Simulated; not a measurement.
# NaFeO2-type NaGdS2

Level of theory: DFT, PBE, scalar-relativistic, collinear spin; plane waves to 420 eV with PAW datasets, 10×10×10 k-mesh, Gaussian smearing of 0.05 eV. The datasets are the program's generated set soft_2.

```yaml
crystal:
  lattice:
    - [2.01779, 1.16497, 6.67475]
    - [-2.01779, 1.16497, 6.67475]
    - [0.00000, -2.32994, 6.67475]
  atoms:
    - { symbol: Na, position: [0.50000, 0.50000, 0.50000] }
    - { symbol: Gd, position: [0.00000, 0.00000, 0.00000] }
    - { symbol: S, position: [0.25736, 0.25736, 0.25736] }
    - { symbol: S, position: [0.74264, 0.74264, 0.74264] }
```

The start was a prototype's sites filled with these elements; the Crystallography Open Database holds the compound in this structure.

Magnetic state: ferromagnetic, site spin moments Gd 6.90 μB.

Q: Which orbitals make up the states within about 0.6 eV of each band edge?

A: Valence edge: S 3p 91 %. Conduction edge: Gd 4f 96 %. Shares are among the projected shells; the gap is 1.75 eV.

Density of states (tetrahedra, averaged over 0.5 eV; states/eV per cell of 4 atoms; energy in eV from the Fermi level; projections on Löwdin-orthogonalised atomic orbitals, summed over sites):

```
    E  total  S 3p  Gd 4f up  Gd 4f down  Gd 5d up  Gd 5d down
-4.60    0.0   0.0       0.0         0.0       0.0         0.0
-4.10   14.7   0.7      13.6         0.0       0.1         0.1
-3.60    3.3   2.2       0.1         0.0       0.3         0.2
-3.10    4.0   3.1       0.0         0.0       0.3         0.2
-2.60    5.9   4.5       0.0         0.0       0.6         0.5
-2.10    4.5   3.8       0.0         0.1       0.2         0.2
-1.60    4.7   4.2       0.1         0.2       0.1         0.1
-1.10    0.9   0.8       0.0         0.0       0.0         0.0
-0.60    0.0   0.0       0.0         0.0       0.0         0.0
-0.10    0.0   0.0       0.0         0.0       0.0         0.0
 0.40    0.0   0.0       0.0         0.0       0.0         0.0
 0.90   12.5   0.1       0.0        12.1       0.0         0.1
 1.40    1.8   0.1       0.0         1.4       0.2         0.0
 1.90    1.1   0.1       0.0         0.0       0.6         0.2
 2.40    1.8   0.2       0.0         0.0       0.9         0.5
 2.90    1.9   0.2       0.0         0.0       0.7         0.7
 3.40    2.2   0.2       0.0         0.0       0.8         0.7
 3.90    3.3   0.3       0.0         0.0       1.5         0.7
 4.40    2.8   0.2       0.0         0.0       0.7         0.9
 4.90    3.5   0.4       0.0         0.0       0.8         1.0
```

Formal charges Na⁺, Gd³⁺, S²⁻ leave Gd³⁺ with an open 4f⁷ shell. A part-filled shell gives a gap only if something splits it: here on each such atom exchange fills one spin channel and leaves the other empty, so the half-filled shell acts almost as a closed one, and the gap is 1.75 eV.

Without a U the empty f levels lie too low, so this edge is partly the functional's doing; with a U it could pass to the Gd d band and the gap widen.

Hund's first rule gives Gd³⁺ with 7 f electrons 7 unpaired spins, a spin moment of 7 μB; the run has 6.90 μB on Gd (atomic spheres) and 7.13 f electrons on orthogonalised orbitals. The moment is close to the ion's, so in this run the shell is localised and nearly fully polarised.

Semilocal functionals without a U place occupied f levels too high and empty ones too low, so gaps that touch them come out too small. Spin–orbit coupling, which matters for such heavy elements, is left out. The run wasn't fully tested for a lower electronic state. Site moments are of spin, integrated over atomic spheres. The moments were started parallel, and the real magnetic order may be another.

The run behind this (4 atoms in its input, 2 SCF iterations) took 2.2 min of wall time on 2 threads of Arm Neoverse N1, with a peak memory of 1.5 GiB. The command was `dft run input.yaml --threads 2 --pin off --max-ram 2662MiB --backend cpu --events-out ev --progress --plain --runs-dir out`. The host was shared, so the time is rough. The program was a development build.
